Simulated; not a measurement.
**What strain does to YSb (zincblende)**

YSb (zincblende), relaxed with r2SCAN in a plane-wave code. The symmetry is F-43m (No. 216, cubic); a = 6.937 Å in the conventional setting, 41.72 Å³ an atom. Y is surrounded by 4 Sb at 3.00 Å; Sb is surrounded by 4 Y at 3.00 Å.

The axes x, y and z are those of this cell:
```
Y Sb
1.0
     0.00000    3.46826    3.46826
     3.46826    0.00000    3.46826
     3.46826    3.46826    0.00000
Y Sb
1 1
Direct
  0.00000 0.00000 0.00000
  0.25000 0.25000 0.25000
```

Unstrained: With PBE the gap is 1.458 eV and direct, at X. r2SCAN gives a direct gap of 1.752 eV at X. With HSE06 the gap is 2.101 eV and direct, at X. Meshes: PBE 6×6×6, r2SCAN 6×6×6, HSE06 4×4×4. Strains are changes of length per length. After each strain the atoms were relaxed again with r2SCAN within the symmetry that the strain leaves, so tilts or polar shifts that break it weren't tested; points keep the names that they have in the unstrained zone. Under uniaxial strain the other axes carry as much stress as the strained one: the cell is very soft in shear and may be mechanically unstable. Note: simulated data, non-magnetic, for a generated structure that need not be the stable one.

Changes of the least gap in eV (an overlap counts as a negative gap):
```json
{"strain": "isotropic +2.5 % on every length", "volume change (%)": "+7.7", "space group": "F-43m", "PBE": "+0.063", "r2SCAN": "+0.058", "HSE06": "+0.066", "G0W0@PBE (mesh)": "+0.08", "energy rise, r2SCAN (meV/atom)": "27.6"}
{"strain": "isotropic -0.5 % on every length", "volume change (%)": "-1.5", "space group": "F-43m", "PBE": "-0.016", "r2SCAN": "-0.015", "HSE06": "-0.017", "G0W0@PBE (mesh)": "-0.02", "energy rise, r2SCAN (meV/atom)": "1.2"}
{"strain": "uniaxial -3.0 % along x", "volume change (%)": "-3.0", "space group": "I-4m2", "PBE": "-0.109", "r2SCAN": "-0.109", "HSE06": "-0.118", "G0W0@PBE (mesh)": "-0.12", "energy rise, r2SCAN (meV/atom)": "5.1"}
{"strain": "epitaxial +1.0 % in the xy plane, free normal strain -1.83 %", "volume change (%)": "+0.1", "space group": "I-4m2", "PBE": "-0.069", "r2SCAN": "-0.072", "HSE06": "-0.076", "G0W0@PBE (mesh)": "-0.07", "energy rise, r2SCAN (meV/atom)": "0.3"}
```
Unstrained, G0W0@PBE with 348 empty bands, a screening cutoff of 150 eV and a 4×4×4 mesh gives 2.17 eV on its mesh; the band count follows the volume. G0W0 here is at a finite number of bands, screening cutoff and k mesh, not at the basis limit.

Isotropic +2.5 % on every length. HSE06: the gap goes from 2.101 to 2.167 eV (+0.066 eV). Stress change with r2SCAN, compression positive: xx -2.60, yy -2.60, zz -2.60 GPa. For HSE06, dE_g/d ln V = 0.9 eV over this step.

Isotropic -0.5 % on every length. HSE06: the gap goes from 2.101 to 2.084 eV (-0.017 eV). Stress change with r2SCAN, compression positive: xx +0.63, yy +0.63, zz +0.63 GPa. For HSE06, dE_g/d ln V = 1.1 eV over this step.

Uniaxial -3.0 % along x, other directions held. HSE06: the gap goes from 2.101 to 1.983 eV (-0.118 eV). Stress change with r2SCAN, compression positive: xx +1.31, yy +1.26, zz +1.26 GPa.

Epitaxial +1.0 % in the xy plane, free normal strain -1.83 %. HSE06: the gap goes from 2.101 to 2.025 eV (-0.076 eV). Stress change with r2SCAN, compression positive: xx -0.12, yy -0.12, zz 0.00 GPa.

No spin-orbit coupling is included; it can move band edges with weight on the heavy atoms by tenths of an eV.

The meshes of the hybrids are coarse, so their gaps aren't converged to the digits shown.

Run times: 20 timed runs behind this (inputs of 2 atoms) took 1.5 s to 3.3 min of wall time each (median 21 s), on 2 threads of Intel Xeon Platinum 8488C (Sapphire Rapids). Among them: PBE single point (5 runs), 1.5 to 2.2 s each; r2SCAN single point (5 runs), 2.9 to 5.3 s each; HSE06 single point (5 runs), 37 to 43 s each. Launch command: `dft run input.yaml --threads 2 --pin off --max-ram 2211MiB --backend cpu --events-out ev --progress --plain --runs-dir out`. The times give a sense of scale, and aren't a controlled comparison. The hosts were shared, so the times are rough. The program was a development build.
